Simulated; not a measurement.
Input

```yaml
crystal:
  lattice:
    - [14.0, 0.0, 0.0]
    - [0.0, 14.4, 0.0]
    - [0.0, 0.0, 14.8]
  atoms:
    - { symbol: Rh, position: [0.5, 0.5, 0.5], spin: 1.0 }
  symmetry: { detect: false, time_reversal: true }
hamiltonian:
  xc: blyp
  pseudopotentials:
    kind: paw
    paw:
      Rh: "pseudopotentials/Rh.paw"
basis:
  ecutwfc: 420
  fft_grid_basis: typed
kpoints:
  mp_grid: { grid: [1, 1, 1], shift: [0, 0, 0] }
magnetization:
  spin_polarized: true
scf:
  occupations: { method: fermi_dirac, width: 0.01 }
```

and its output:

```
Engine: dft, aarch64-unknown-linux-gnu
Pseudopotentials: kind: paw
Pseudopotential: Rh, paw, valence charge 17, recommended cutoff 420 eV (normal) 
Functional definition: BLYP
  parameter beta = 0.0042
  parameter a = 0.04918
  parameter b = 0.132
  parameter c = 0.2533
  parameter d = 0.349
  exchange = b88_x(beta = beta)
  correlation = lyp_c(a = a, b = b, c = c, d = d)
Crystal: 1 atoms, lattice volume = 2983.680 Å³
Basis set: ecut = 420 eV, 58327 PW (Γ), exchange–correlation on 192×200×200 points (8 copies of the dense FFT grid, shifted against one another)
Bands: 13, of which v1, the nominal top of the filled ones, is band 9 counted from 1 (8 counted from 0)
Symmetry: 1 space group operations
k-points: 1
Non-local potential: Rh, projectors of the file, l = 0: 3, l = 1: 2, l = 2: 2, l = 3: 1
PAW form: soft (Blöchl's): semilocal exchange-correlation on the pseudo side does not see the compensation charge
PAW frozen core: Rh, regenerated for the run's functional, and the local potential with it (the file was generated under x = pbe(κ = 0.804, μ = 0.2195149727645171), c = pbe(β = 0.06672455060314922))
PAW one-centre angular grid: Rh, 590 points (default); XC on 64 Gauss nodes
Initial density: superposition of atomic densities (neutral atoms: chi_scale 0, normalization atom)
Starting moments: Σ|m| = 1 μB on 1 of 1 site
Initial wavefunctions: pseudopotential atomic-orbital guess
Functional: x = b88, c = lyp
SCF iter   1: F=—  HF=-6411.682107 eV  |F-HF|=—  |Δ(HF+E_count)|=         —  Δρ=3.81e-3 (↑3.81e-3 ↓1.17e-3)  dr2=5.40e-1  dr2_m=1.43e-1  M=1.940 μB ∫|m|=1.944 μB  β_m=0.30  ethr=3.10e-3  ⟨swp⟩=5.0  Hψ=162  notcnv=0
Mixer restart at iter 1: flushing history
SCF iter   2: F=—  HF=-6411.903138 eV  |F-HF|=—  |Δ(HF+E_count)|=   2.21e-1  Δρ=2.06e-3 (↑2.06e-3 ↓1.70e-3)  dr2=3.20e-2  dr2_m=9.42e-2  M=2.090 μB ∫|m|=2.094 μB  β_m=0.38  ethr=3.10e-3  ⟨swp⟩=2.0  Hψ=52  notcnv=0
spin=Collinear: Resta preconditioning applied to the charge; magnetization (m = ρ↑ − ρ↓) channel mixes plain (no charge-response kernel on spin).
SCF iter   3: F=—  HF=-6411.955280 eV  |F-HF|=—  |Δ(HF+E_count)|=   5.21e-2  Δρ=1.03e-3 (↑1.03e-3 ↓6.32e-4)  dr2=1.87e-2  dr2_m=1.84e-2  M=2.042 μB ∫|m|=2.045 μB  β_m=0.47  ethr=1.88e-4  ⟨swp⟩=4.0  Hψ=48  notcnv=0
SCF iter   4: F=—  HF=-6411.974370 eV  |F-HF|=—  |Δ(HF+E_count)|=   1.91e-2  Δρ=1.04e-4 (↑1.04e-4 ↓4.71e-5)  dr2=5.38e-4  dr2_m=9.31e-5  M=2.022 μB ∫|m|=2.026 μB  β_m=0.74  ethr=1.10e-4  ⟨swp⟩=4.0  Hψ=57  notcnv=0
SCF iter   5: F=—  HF=-6411.977773 eV  |F-HF|=—  |Δ(HF+E_count)|=         —  Δρ=9.20e-4 (↑3.39e-5 ↓9.20e-4)  dr2=4.02e-3  dr2_m=5.79e-3  M=2.011 μB ∫|m|=2.015 μB  β_m=0.74  ethr=3.17e-6  ⟨swp⟩=5.0  Hψ=77  notcnv=0
Mixer restart at iter 5: flushing history
SCF iter   6: F=—  HF=-6411.996228 eV  |F-HF|=—  |Δ(HF+E_count)|=   1.85e-2  Δρ=4.15e-3 (↑6.03e-5 ↓4.15e-3)  dr2=8.13e-2  dr2_m=1.20e-1  M=2.046 μB ∫|m|=2.062 μB  β_m=0.32  ethr=3.17e-6  ⟨swp⟩=2.0  Hψ=59  notcnv=0  recentre
SCF iter   7: F=-6412.119848 eV  HF=-6411.997149 eV  |F-HF|=1.23e-1  |Δ(HF+E_count)|=   9.22e-4  Δρ=6.20e-3 (↑8.63e-5 ↓6.20e-3)  dr2=1.79e-1  dr2_m=2.63e-1  M=2.040 μB ∫|m|=2.062 μB  β_m=0.05  ethr=3.17e-6  ⟨swp⟩=2.0  Hψ=51  notcnv=0
SCF iter   8: F=-6412.182056 eV  HF=-6412.022806 eV  |F-HF|=1.59e-1  |Δ(HF+E_count)|=         —  Δρ=7.31e-3 (↑8.83e-5 ↓7.31e-3)  dr2=2.52e-1  dr2_m=3.67e-1  M=2.078 μB ∫|m|=2.108 μB  β_m=0.49  ethr=3.17e-6  ⟨swp⟩=2.5  Hψ=49  notcnv=0
Mixer restart at iter 8: flushing history
SCF iter   9: F=—  HF=-6412.152784 eV  |F-HF|=—  |Δ(HF+E_count)|=   1.30e-1  Δρ=4.38e-3 (↑3.56e-4 ↓4.38e-3)  dr2=9.23e-2  dr2_m=1.46e-1  M=2.244 μB ∫|m|=2.278 μB  β_m=0.74  ethr=3.17e-6  ⟨swp⟩=3.5  Hψ=76  notcnv=0
SCF iter  10: F=—  HF=-6412.277320 eV  |F-HF|=—  |Δ(HF+E_count)|=   1.25e-1  Δρ=8.40e-4 (↑8.40e-4 ↓5.97e-4)  dr2=1.26e-2  dr2_m=1.00e-2  M=2.575 μB ∫|m|=2.619 μB  β_m=0.76  ethr=3.17e-6  ⟨swp⟩=5.5  Hψ=113  notcnv=0
SCF iter  11: F=—  HF=-6412.274256 eV  |F-HF|=—  |Δ(HF+E_count)|=   3.06e-3  Δρ=1.67e-3 (↑4.88e-4 ↓1.67e-3)  dr2=1.00e-1  dr2_m=2.31e-2  M=2.898 μB ∫|m|=2.944 μB  β_m=0.28  ethr=3.17e-6  ⟨swp⟩=5.0  Hψ=80  notcnv=0  recentre
SCF iter  12: F=—  HF=-6412.306873 eV  |F-HF|=—  |Δ(HF+E_count)|=   3.26e-2  Δρ=4.33e-4 (↑4.33e-4 ↓3.70e-4)  dr2=1.39e-3  dr2_m=3.60e-3  M=2.948 μB ∫|m|=2.997 μB  β_m=0.61  ethr=3.17e-6  ⟨swp⟩=5.5  Hψ=97  notcnv=0
SCF iter  13: F=—  HF=-6412.273731 eV  |F-HF|=—  |Δ(HF+E_count)|=   3.31e-2  Δρ=1.62e-3 (↑4.51e-4 ↓1.62e-3)  dr2=7.38e-2  dr2_m=2.39e-2  M=3.000 μB ∫|m|=3.052 μB  β_m=0.53  ethr=3.17e-6  ⟨swp⟩=7.0  Hψ=101  notcnv=0  recentre
SCF iter  14: F=—  HF=-6412.309838 eV  |F-HF|=—  |Δ(HF+E_count)|=   3.61e-2  Δρ=2.70e-4 (↑1.93e-4 ↓2.70e-4)  dr2=2.83e-4  dr2_m=1.28e-3  M=2.997 μB ∫|m|=3.047 μB  β_m=0.77  ethr=3.17e-6  ⟨swp⟩=5.0  Hψ=85  notcnv=0
SCF iter  15: F=—  HF=-6412.311009 eV  |F-HF|=—  |Δ(HF+E_count)|=   1.17e-3  Δρ=1.13e-4 (↑3.74e-5 ↓1.13e-4)  dr2=6.56e-4  dr2_m=7.00e-5  M=3.000 μB ∫|m|=3.050 μB  β_m=0.80  ethr=1.66e-6  ⟨swp⟩=2.5  Hψ=69  notcnv=0
SCF iter  16: F=—  HF=-6412.311056 eV  |F-HF|=—  |Δ(HF+E_count)|=   4.66e-5  Δρ=4.53e-5 (↑1.41e-5 ↓4.53e-5)  dr2=9.86e-5  dr2_m=1.22e-5  M=3.000 μB ∫|m|=3.050 μB  β_m=0.77  ethr=1.66e-6  ⟨swp⟩=2.0  Hψ=41  notcnv=0
SCF iter  17: F=—  HF=-6412.311062 eV  |F-HF|=—  |Δ(HF+E_count)|=   6.20e-6  Δρ=1.27e-5 (↑3.41e-6 ↓1.27e-5)  dr2=6.45e-6  dr2_m=1.10e-6  M=3.000 μB ∫|m|=3.050 μB  β_m=0.71  ethr=5.80e-7  ⟨swp⟩=2.0  Hψ=41  notcnv=0
SCF iter  18: F=—  HF=-6412.311063 eV  |F-HF|=—  |Δ(HF+E_count)|=   7.88e-7  Δρ=5.37e-6 (↑1.37e-6 ↓5.37e-6)  dr2=8.77e-7  dr2_m=2.39e-7  M=3.000 μB ∫|m|=3.050 μB  β_m=0.85  ethr=3.80e-8  ⟨swp⟩=2.0  Hψ=35  notcnv=0
SCF iter  19: F=—  HF=-6412.311063 eV  |F-HF|=—  |Δ(HF+E_count)|=   3.46e-7  Δρ=3.92e-7 (↑8.22e-8 ↓3.92e-7)  dr2=3.33e-9  dr2_m=1.26e-9  M=3.000 μB ∫|m|=3.050 μB  β_m=0.93  ethr=5.16e-9  ⟨swp⟩=2.0  Hψ=35  notcnv=0
iter 20 did not close the SCF: its close was put off for the exchange–correlation potential of the local minority spin (scf_convergence_deferred on its scf_iter line)
SCF iter  20: F=-6412.311063 eV  HF=-6412.311063 eV  |F-HF|=7.46e-11  |Δ(HF+E_count)|=   2.58e-9  Δρ=9.88e-8 (↑2.43e-8 ↓9.88e-8)  dr2=2.42e-10  dr2_m=6.99e-11  M=3.000 μB ∫|m|=3.050 μB  β_m=0.96  ethr=1.96e-11  ⟨swp⟩=1.0  Hψ=73  notcnv=0
SCF iter  21: F=-6412.311063 eV  HF=-6412.311063 eV  |F-HF|=1.00e-11  |Δ(HF+E_count)|=  1.06e-10  Δρ=6.45e-8 (↑1.28e-8 ↓6.45e-8)  dr2=4.29e-11  dr2_m=3.24e-11  M=3.000 μB ∫|m|=3.050 μB  ethr=1.42e-12  ⟨swp⟩=1.0  Hψ=76  notcnv=0
SCF 1 converged in 21 iterations: F = -6412.311063 eV  dr2 = 4.29e-11
iteration 21: the least curvature of the free energy that was read at this close is 0.000 (0.076 in the run's own bands): near zero (its residual is 0.002), and the free energy falls along no way that was tried (none was if the reading's last walks met no value under 0.05)
at 2 of the mixer's solves, the last at iteration 7, it left a direction of its history that read negative out of its fit and stepped the other way along it
SCF converged after 21 iterations
Magnetization: 2.9999 μB (9.9999 up, 7.0001 down)
Absolute magnetization: 3.0401 μB (∫|ρ↑−ρ↓|, with the PAW one-centre terms)
Spin contamination: 0.0008 ħ² per cell (⟨S²⟩ above its minimum at these occupations)
Per-site moments (μB) at R_I (Å): [(2.999798059685423, 5.775)]
Free energy (F): -6412.311063 eV
Harris-Foulkes:  -6412.311063 eV  (|F-HF|=1.00e-11)
Internal energy: -6412.311047 eV  (E = F + TS)
E sigma→0 (E₀):  -6412.311055 eV
Entropy (-TS):   -0.000016 eV (-0.016 meV/atom)
Fermi energy:    -4.396049 eV
--- Per-component energies (eV) ---
  E_band       = -514.373683
  E_kinetic    = 569.197164
  E_local      = -5321.401141  (includes V_loc(G=0)·N_el)
  E_nonlocal   = 363.269104
  E_hartree    = 2208.335716
  E_xc         = -213.758712
  E_vxc        = -266.549649  (∫ρ·V_xc dr)
  E_paw        = -3608.278869  (= ΣΔE_a)
  E_vpaw       = -275.561779  (= ΣTr[D̂ρ^β])
  E_aug_tail   = 0.000835  (compensation charges beyond the density's cutoff)
  E_ewald      = -409.763215
  E_core_change = 0.088071  (= ΣΔE_core)
  E_smearing   = -0.000016  (= −TS)
  E_closure    = 0.000000  (closes the sum)
  Σ components = -6412.311063   (vs F -6412.311063, Δ=0.00e0)
--- Band table (eV) ---
  k-point 0 ↑: bands = ["-82.7098", "-50.6446", "-50.6446", "-50.6446", "-6.6466", "-6.6466", "-5.9104", "-5.9104", "-5.9104", "-4.4914", "-0.8422", "-0.8408", "-0.8390"]
  k-point 0 ↓: bands = ["-81.3409", "-49.2076", "-49.2076", "-49.2076", "-5.0835", "-5.0835", "-5.0835", "-4.2938", "-4.2938", "-3.6305", "-0.4067", "-0.4043", "-0.4004"]
```

Launched by

```sh
dft run input.yaml --threads 4 --pin off --max-ram 8192MiB --backend cpu --events-out ev --progress --plain --runs-dir out
```

On 4 threads of Arm Neoverse V1 (shared host) this took about 84 s of wall time and 330 s of CPU time, with 1.7 GiB at the peak.
